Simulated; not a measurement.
PbO (zincblende): a relaxation of cell and atoms (PBEsol). The start is a rough guess from atomic radii.

The input:
```yaml
crystal:
  lattice:
    - [0.0, 2.3326105576, 2.3326105576]
    - [2.3326105576, 0.0, 2.3326105576]
    - [2.3326105576, 2.3326105576, 0.0]
  atoms:
    - { symbol: Pb, position: [0.0, 0.0, 0.0] }
    - { symbol: O, position: [0.25, 0.25, 0.25] }
kpoints:
  mp_grid: { grid: [8, 8, 8] }
hamiltonian:
  xc: pbesol
scf:
  occupations: { method: fermi_dirac, width: 0.03 }
relax:
  f_tol: 0.01
  cell: {}
  max_steps: 120
```

Run as `dft run input.yaml --threads 2 --pin off --max-ram 2211MiB --backend cpu --events-out ev --progress --plain --runs-dir out`. Wall time 8.9 s on 2 threads of Arm Neoverse V2 (shared host), load about 0.6 per core; peak host memory 0.31 GiB.

Main lines of the log:
```
Functional definition: PBEsol
Crystal: 2 atoms, lattice volume = 25.384 Å³
Basis set: ecut = 420 eV, 531 PW (Γ)
Bands: 14, of which v1, the nominal top of the filled ones, is band 10 counted from 1 (9 counted from 0)
Symmetry: 24 space group operations
Space group: F-43m (ITA 216)
k-points: 29 of 512 (time reversal used)
SCF iter   1: HF=-12311.131743 eV  Δρ=7.30e-3  dr2=6.76e-3
preconditioner: auto → none  [insulator: Δε(μ)=0.544 eV  σ=0.030 eV  ℏωp=33.0 eV]
SCF iter   2: HF=-12311.130291 eV  Δρ=2.64e-3  dr2=9.06e-4
SCF iter   3: HF=-12311.130318 eV  Δρ=2.36e-4  dr2=8.97e-6
SCF iter   4: HF=-12311.130333 eV  Δρ=1.24e-4  dr2=2.74e-6
SCF iter   5: HF=-12311.130333 eV  Δρ=1.94e-5  dr2=3.70e-8
SCF iter   6: HF=-12311.130333 eV  Δρ=1.76e-6  dr2=2.49e-10
SCF 1 converged in 6 iterations: F = -12311.130333 eV  dr2 = 2.49e-10
relax step 1: F+E_penalty+E_count = -12311.13033329 eV  P = +108.883 GPa  Ω = 25.384 Å³
SCF 2 converged in 6 iterations: F = -12313.088880 eV  dr2 = 2.19e-8
relax step 2: F+E_penalty+E_count = -12313.08887992 eV  P = +57.669 GPa  Ω = 29.280 Å³
SCF 3 converged in 6 iterations: F = -12314.161300 eV  dr2 = 1.14e-8
relax step 3: F+E_penalty+E_count = -12314.16130037 eV  P = +25.887 GPa  Ω = 33.556 Å³
SCF 4 converged in 6 iterations: F = -12314.560315 eV  dr2 = 2.88e-9
relax step 4: F+E_penalty+E_count = -12314.56031490 eV  P = +2.977 GPa  Ω = 38.354 Å³
SCF 5 converged in 5 iterations: F = -12314.566307 eV  dr2 = 3.55e-8
relax step 5: F+E_penalty+E_count = -12314.56630680 eV  P = +0.248 GPa  Ω = 39.080 Å³
SCF 6 converged in 4 iterations: F = -12314.566245 eV  dr2 = 8.90e-9
relax step 6: F+E_penalty+E_count = -12314.56624543 eV  P = +0.004 GPa  Ω = 39.147 Å³
SCF 7 converged in 8 iterations: F = -12314.870496 eV  dr2 = 1.35e-12
relax step 7: F+E_penalty+E_count = -12314.87049625 eV  P = +8.410 GPa  Ω = 39.147 Å³  (SCF on a basis re-selected at this cell)
SCF 8 converged in 6 iterations: F = -12314.948743 eV  dr2 = 2.03e-9
relax step 8: F+E_penalty+E_count = -12314.94874348 eV  P = +2.879 GPa  Ω = 41.605 Å³
SCF 9 converged in 6 iterations: F = -12314.954224 eV  dr2 = 1.28e-9
relax step 9: F+E_penalty+E_count = -12314.95422444 eV  P = -0.625 GPa  Ω = 43.591 Å³
SCF 10 converged in 5 iterations: F = -12314.956601 eV  dr2 = 5.40e-9
relax step 10: F+E_penalty+E_count = -12314.95660082 eV  P = -0.034 GPa  Ω = 43.223 Å³
SCF 11 converged in 7 iterations: F = -12314.970382 eV  dr2 = 7.45e-12
relax step 11: F+E_penalty+E_count = -12314.97038227 eV  P = +0.052 GPa  Ω = 43.223 Å³  (SCF on a basis re-selected at this cell)
SCF 12 converged in 4 iterations: F = -12314.970328 eV  dr2 = 1.75e-9
relax step 12: F+E_penalty+E_count = -12314.97032765 eV  P = -0.000 GPa  Ω = 43.255 Å³
SCF 13 converged in 5 iterations: F = -12314.970409 eV  dr2 = 6.78e-13
relax step 13: F+E_penalty+E_count = -12314.97040867 eV  P = +0.000 GPa  Ω = 43.255 Å³  (SCF on a basis re-selected at this cell)
Free energy (F): -12314.970409 eV
Internal energy: -12314.970372 eV  (E = F + TS)
E sigma→0 (E₀):  -12314.970390 eV
Entropy (-TS):   -0.000037 eV (-0.018 meV/atom)
Fermi energy:    7.988188 eV
--- Stress (GPa, compression-positive) ---
        0.000307       0.000000       0.000000
        0.000000       0.000307       0.000000
        0.000000       0.000000       0.000307
  P = ⅓ Tr σ = 0.0003 GPa (0.003 kbar)
--- Relaxed structure (10 steps of the walk, 10 accepted, 3 SCFs on fresh bases) ---
  F+E_penalty+E_count = -12314.97040867 eV
  cell:  # Å, volume = 43.2552 Å³
    - [0.000000, 2.786138, 2.786138]
    - [2.786138, 0.000000, 2.786138]
    - [2.786138, 2.786138, 0.000000]
  atoms:
    - { symbol: Pb, position: [0.000000, 0.000000, 0.000000] }
    - { symbol: O, position: [0.250000, 0.250000, 0.250000] }
```

In 10 steps the volume changed by +70.4 %; between the first SCF and the last, each on a basis chosen for its cell, the energy fell by 1920 meV an atom. At the end: it is cubic, F-43m (No. 216); a = 5.572 Å in the conventional setting, 21.63 Å³ an atom. Around Pb lie 4 O at 2.41 Å; around O lie 4 Pb at 2.41 Å.

No spin polarisation and no zero-point or thermal motion; the cell was built from a prototype and may be hypothetical.
